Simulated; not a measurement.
# YbCo₂Ge₂: relaxation

The command:

```bash
dft run input.yaml --threads 2 --pin off --max-ram 4096MiB --backend cpu --events-out ev --progress --plain --runs-dir out
```

input.yaml:

```yaml
crystal:
  lattice:
    - [0.0, 3.91994378, 0.0]
    - [3.91994378, 0.0, 0.0]
    - [1.95997189, 1.95997189, -4.97455578]
  atoms:
    - { symbol: Yb, position: [0.0, 0.0, 0.0] }
    - { symbol: Ge, position: [0.3725, 0.3725, 0.255] }
    - { symbol: Ge, position: [0.6275, 0.6275, 0.745] }
    - { symbol: Co, position: [0.75, 0.25, 0.5] }
    - { symbol: Co, position: [0.25, 0.75, 0.5] }
  symmetry: { detect: false, time_reversal: true }
kpoints:
  mp_grid: { grid: [6, 6, 6], shift: [0, 0, 0] }
magnetization:
  spin_polarized: true
scf:
  occupations: { method: fermi_dirac }
  lower_state_search: "off"
hamiltonian:
  pseudopotentials: { kind: paw }
  xc: pbe
basis:
  ecutwfc: 420
  fft_grid_basis: typed
relax:
  max_steps: 80
  cell: { p_target: 0.0 }
  f_tol: 0.03
output:
  forces: true
  stress: true
  eigenvalues: true
  bader: true
  populations: true
  elf: true
  write_potential: true
  volumetric_format: npy
  dos:
    e_range: [-12, 8]
    de: 0.05
    projected: { site_lists: { Co: [Co], Ge: [Ge], Yb: [Yb] } }
  write_density: true
checkpoint:
  read: saved_state
```

Origin of the cell: a known structure type with other elements, at an estimated volume, so it need not be a known compound.

The smearing width isn't typed, so it takes its default of 0.1 eV.

The saved state is a converged single point of the same cell.

The program first moved the atoms by about 0.01 Å at random, to leave a saddle point that the symmetry would hold.

Excerpt of the output:

```
SCF iter   1: F=—  HF=-32639.861003 eV  Δρ=5.43e-3  dr2=4.20e-2  dr2_m=0.00e0  M=0.000 μB ∫|m|=0.000 μB
SCF iter   2: F=—  HF=-32639.901731 eV  Δρ=1.28e-2  dr2=4.62e-1  dr2_m=0.00e0  M=0.000 μB ∫|m|=0.000 μB  recentre
SCF iter   3: F=—  HF=-32639.869192 eV  Δρ=3.81e-3  dr2=9.63e-3  dr2_m=0.00e0  M=0.000 μB ∫|m|=0.000 μB  defer=4
SCF iter   4: F=—  HF=-32639.879463 eV  Δρ=2.75e-3  dr2=3.51e-3  dr2_m=0.00e0  M=0.000 μB ∫|m|=0.000 μB  defer=4
SCF iter   5: F=—  HF=-32639.886047 eV  Δρ=1.85e-3  dr2=8.91e-4  dr2_m=0.00e0  M=0.000 μB ∫|m|=0.000 μB  defer=4
SCF iter   6: F=—  HF=-32639.892616 eV  Δρ=6.57e-4  dr2=1.19e-3  dr2_m=0.00e0  M=0.000 μB ∫|m|=0.000 μB  defer=4
[… 5 lines left out …]
SCF iter  12: F=—  HF=-32639.892587 eV  Δρ=3.74e-5  dr2=4.33e-6  dr2_m=0.00e0  M=0.000 μB ∫|m|=0.000 μB  defer=4  recentre
SCF iter  13: F=—  HF=-32639.892587 eV  Δρ=2.37e-5  dr2=1.70e-6  dr2_m=0.00e0  M=0.000 μB ∫|m|=0.000 μB  defer=4
SCF iter  14: F=—  HF=-32639.892587 eV  Δρ=1.15e-5  dr2=3.89e-7  dr2_m=0.00e0  M=0.000 μB ∫|m|=0.000 μB  defer=4
SCF iter  15: F=-32639.892587 eV  HF=-32639.892587 eV  Δρ=3.66e-6  dr2=4.35e-8  dr2_m=0.00e0  M=0.000 μB ∫|m|=0.000 μB
SCF iter  16: F=-32639.892587 eV  HF=-32639.892587 eV  Δρ=6.51e-7  dr2=1.07e-9  dr2_m=0.00e0  M=0.000 μB ∫|m|=0.000 μB
SCF iter  17: F=-32639.892587 eV  HF=-32639.892587 eV  Δρ=1.35e-6  dr2=4.50e-9  dr2_m=0.00e0  M=0.000 μB ∫|m|=0.000 μB
relax step   1: F+E_penalty+E_count = -32639.890995 eV  Δ(F+E_penalty+E_count) = +0.000e0 eV  max|allowed force component| = 1.033e-1 eV/Å  Δτ_max = 0.0000 Å  P = +5.275 GPa  Ω = 76.439 Å³  ( […]
relax step   2: F+E_penalty+E_count = -32639.946558 eV  Δ(F+E_penalty+E_count) = -5.556e-2 eV  max|allowed force component| = 1.120e-1 eV/Å  Δτ_max = 0.0277 Å  P = +0.729 GPa  Ω = 79.353 Å³ […]
relax step   3: F+E_penalty+E_count = -32639.948553 eV  Δ(F+E_penalty+E_count) = -1.995e-3 eV  max|allowed force component| = 3.855e-2 eV/Å  Δτ_max = 0.0173 Å  P = +0.045 GPa  Ω = 79.759 Å³ […]
relax step   4: F+E_penalty+E_count = -32639.948734 eV  Δ(F+E_penalty+E_count) = -1.812e-4 eV  max|allowed force component| = 1.405e-3 eV/Å  Δτ_max = 0.0040 Å  P = -0.013 GPa  Ω = 79.758 Å³ […]
relax step   5: F+E_penalty+E_count = -32639.948740 eV  Δ(F+E_penalty+E_count) = -6.130e-6 eV  max|allowed force component| = 2.005e-4 eV/Å  Δτ_max = 0.0002 Å  P = -0.001 GPa  Ω = 79.748 Å³ […]
relax step   6: F+E_penalty+E_count = -32639.950698 eV  Δ(F+E_penalty+E_count) = -1.958e-3 eV  max|allowed force component| = 6.625e-4 eV/Å  Δτ_max = 0.0000 Å  P = +0.037 GPa  Ω = 79.748 Å³  stress off target by 6.66e-2 GPa […]
relax step   7: F+E_penalty+E_count = -32639.950693 eV  Δ(F+E_penalty+E_count) = +4.669e-6 eV  max|allowed force component| = 6.628e-4 eV/Å  Δτ_max = 0.0001 Å  P = +0.003 GPa  Ω = 79.773 Å³ […]
relax step   8: F+E_penalty+E_count = -32639.950705 eV  Δ(F+E_penalty+E_count) = -1.178e-5 eV  max|allowed force component| = 6.669e-4 eV/Å  Δτ_max = 0.0000 Å  P = +0.003 GPa  Ω = 79.773 Å³  stress off target by 7.35e-3 GPa […]
WARN: the relaxation ended near the 16 symmetry operations of its rattled start. A stable structure does so, and so can a saddle point along a move or strain that wasn't checked. `relax.rando […]
SCF 9 converged in 9 iterations: F = -32639.950705 eV  dr2 = 2.35e-11
basis re-selected at this cell: Δ(F+E_penalty+E_count) = -1.178e-5 eV, ΔP = +0.000 GPa vs the last step (what re-selecting the basis moved, of the pressure what is left beyond the Pulay corre […]
SCF converged after 9 iterations
Magnetization: 0.0000 μB (43.0000 up, 43.0000 down)
Absolute magnetization: 0.0000 μB (∫|ρ↑−ρ↓|)
Spin contamination: 0.0000 ħ² per cell (⟨S²⟩ above its minimum at these occupations)
Per-site moments (μB) at R_I (Å): [(0.0, 1.273940), (0.0, 0.961989), (0.0, 0.961988), (0.0, 0.961988), (0.0, 0.961988)]
Free energy (F): -32639.950705 eV
Harris-Foulkes:  -32639.950705 eV  (|F-HF|=4.73e-11)
Internal energy: -32639.774089 eV  (E = F + TS)
E sigma→0 (E₀):  -32639.862397 eV
Entropy (-TS):   -0.176617 eV (-35.323 meV/atom)
Fermi energy:    15.125697 eV
--- Per-component energies (eV) ---
  E_band       = -596.914367
  E_kinetic    = 1496.438639
  E_local      = -16073.943075  (includes V_loc(G=0)·N_el)
  E_nonlocal   = 2290.802294
  E_hartree    = 6962.322382
  E_xc         = -637.473638
  E_vxc        = -749.790595  (∫ρ·V_xc dr)
  E_paw        = -14422.557303  (= ΣΔE_a)
  E_vpaw       = -1485.067589  (= ΣTr[D̂ρ^β])
  E_aug_tail   = 0.000662  (compensation charges beyond the density's cutoff)
  E_ewald      = -12255.364049
  E_smearing   = -0.176617  (= −TS)
  Σ components = -32639.950705   (vs F -32639.950705, Δ=0.00e0)
--- Forces (eV/Å), atoms counted from 1 ---
  atom   1  Yb    -0.000034     0.000417     0.000057
  atom   2  Ge     0.000014    -0.000169    -0.000667
  atom   3  Ge    -0.000007    -0.000150     0.000616
  atom   4  Co    -0.000002    -0.000036     0.000004
  atom   5  Co     0.000030    -0.000062    -0.000009
  max |Σ_I F_I| component: 2.54e-7 eV/Å
--- Stress (GPa, compression-positive) ---
        0.001118      -0.000040       0.000186
       -0.000040       0.000978       0.000119
        0.000186       0.000119       0.007342
  P = ⅓ Tr σ = 0.0031 GPa (0.031 kbar)
--- Relaxed structure (6 steps of the walk, 6 accepted, 2 SCFs on fresh bases) ---
  F+E_penalty+E_count = -32639.950705 eV   max|allowed force component| = 6.669e-4 eV/Å   (the final SCF, on the basis selected at the relaxed cell)
  cell:  # Å, volume = 79.7726 Å³
    - [1.083e-6, 3.951723, -4.596e-6]
    - [3.951719, 1.083e-6, -6.047e-6]
    - [1.975868, 1.975868, -5.108358]
  atoms:
    - { symbol: Yb, position: [0.001295, 0.000699, -0.000812] }
    - { symbol: Ge, position: [0.372571, 0.371951, 0.256680] }
    - { symbol: Ge, position: [0.630065, 0.629446, 0.741692] }
    - { symbol: Co, position: [0.751318, 0.250699, 0.499186] }
    - { symbol: Co, position: [0.251319, 0.750697, 0.499186] }
--- Löwdin populations: 5 sites ---
  site symbol       q [e]    m [muB]
     0     Yb     24.1700     0.0000
     1     Ge     14.2348     0.0000
     2     Ge     14.2348     0.0000
     3     Co     16.4971     0.0000
     4     Co     16.4971     0.0000
  spilling = 0.004259 (of n_electrons = 86.000000)
--- Bader charges: 5 sites ---
  site symbol  charge [e]  shift [e]    m [muB]
     0     Yb      1.4100     0.0000     0.0000
     1     Ge     -0.4473     0.0038     0.0000
     2     Ge     -0.4472     0.0038     0.0000
     3     Co     -0.2577     0.0038     0.0000
     4     Co     -0.2578     0.0038     0.0000
  estimated error of the sums over rays = 1.1e-3 e
```

The starting structure.

Space group I4/mmm (No. 139); the run's cell has a = 3.920 Å, b = 3.920 Å, c = 5.695 Å, α = 69.87°, β = 69.87°, γ = 90.00°. Shortest distances: Co–Ge 2.31 Å, Ge–Ge 2.54 Å, Co–Co 2.77 Å, Ge–Yb 3.05 Å, Co–Yb 3.17 Å.

The relaxed structure.

Space group I4/mmm (No. 139); the run's cell has a = 3.952 Å, b = 3.952 Å, c = 5.823 Å, α = 70.16°, β = 70.16°, γ = 90.00°. Shortest distances: Co–Ge 2.33 Å, Ge–Ge 2.63 Å, Co–Co 2.79 Å, Ge–Yb 3.09 Å, Co–Yb 3.23 Å.

- Free energy lowered by: 11.9 meV/atom
- Volume change: 4.36 %
- Final pressure: 0.00 GPa
- Relaxation steps listed: 8
- Formation energy (elements under the same functional, gases as molecules, uncorrected): -0.514 eV/atom
- Gap on the mesh: none (metal)

Caveats: f shells without a U or exact exchange are poorly placed; no moments, though an odd count or open d shells may carry them; no spin-orbit coupling, though heavy elements are present; spin is on but no moment was typed; the displaced walk ended near the symmetry of the start; the program displaced the start to leave a saddle point.

The run took 3.1 min on 2 threads of Intel(R) Xeon(R) 6975P-C (Granite Rapids), with other jobs on the host, peak memory 0.91 GiB, from a saved density.
